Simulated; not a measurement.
All numbers below come from an electronic-structure code, DFT PBE, scalar-relativistic, plane waves, PAW. All cells share a 420 eV cutoff and Γ-centred k meshes spaced at most about 0.3 Å⁻¹ (about 0.25 or finer for metals, 2π included). No spin polarisation.

Formation energies are uncorrected and refer to the elements' standard structures at the same level (O₂ as a molecule).

These are static total energies at zero pressure. Larger cells and other orderings weren't all tried, so the list isn't exhaustive. The cell is a metal run without spin; a magnetic state may lie lower.

A search for ScNb2O3 gave 7 distinct relaxed structures. Coordination counts O atoms around Nb and Sc (those within 1.25 times the shortest such distance or 1.15 times the sum of covalent radii; a slash parts the counts of unlike sites). Cells relaxed within their symmetry can be saddle points.

**Question.** What is the best candidate for ScNb2O3?

**Answer.** The one with space group P6_3/mcm (No. 193), reached from: a relaxed cell, shaken at random and relaxed again. It has a = 4.988 Å, c = 6.605 Å, 11.9 Å³/atom, no gap on the mesh. Sc has 3 O at 2.04 Å, 3 O at 2.95 Å, 2 Sc at 3.30 Å and 12 Nb at 3.32 Å; around Nb lie 6 O at 2.24 Å, 3 Nb at 2.88 Å, 2 Nb at 3.30 Å and 6 Sc at 3.32 Å; O is surrounded by 1 Sc at 2.04 Å and 4 Nb at 2.24 Å. Its energy over the elements is −2.07 eV/atom. It lies below the elements, which doesn't yet make it stable against other compounds or structures. An observed structure of this formula, if there is one, may be missing.

```
CELL_PARAMETERS angstrom
4.98759 0.00000 0.00000
-2.49380 4.31938 0.00000
0.00000 0.00000 6.60463
ATOMIC_POSITIONS crystal
Sc 0.00000 0.00000 0.25000
Sc 0.00000 0.00000 0.75000
Nb 0.33333 0.66667 0.50000
Nb 0.33333 0.66667 0.00000
Nb 0.66667 0.33333 0.00000
Nb 0.66667 0.33333 0.50000
O 0.00000 0.40883 0.25000
O 0.00000 0.59117 0.75000
O 0.40883 0.00000 0.25000
O 0.59117 0.00000 0.75000
O 0.59117 0.59117 0.25000
O 0.40883 0.40883 0.75000
```

**Question.** How much higher is the Cc structure with 13.3 Å³/atom and coordination Sc 5, Nb 4/5 (reached from: a relaxed cell, shaken at random and relaxed again)?

**Answer.** 24 meV/atom. It has no gap on its mesh.

**Question.** How much higher is the R-3m structure with 12.6 Å³/atom and coordination Sc 6, Nb 3 (reached from: Ho2AlFe3 type (R-3m))?

**Answer.** 0.58 eV/atom. It has no gap on its mesh.
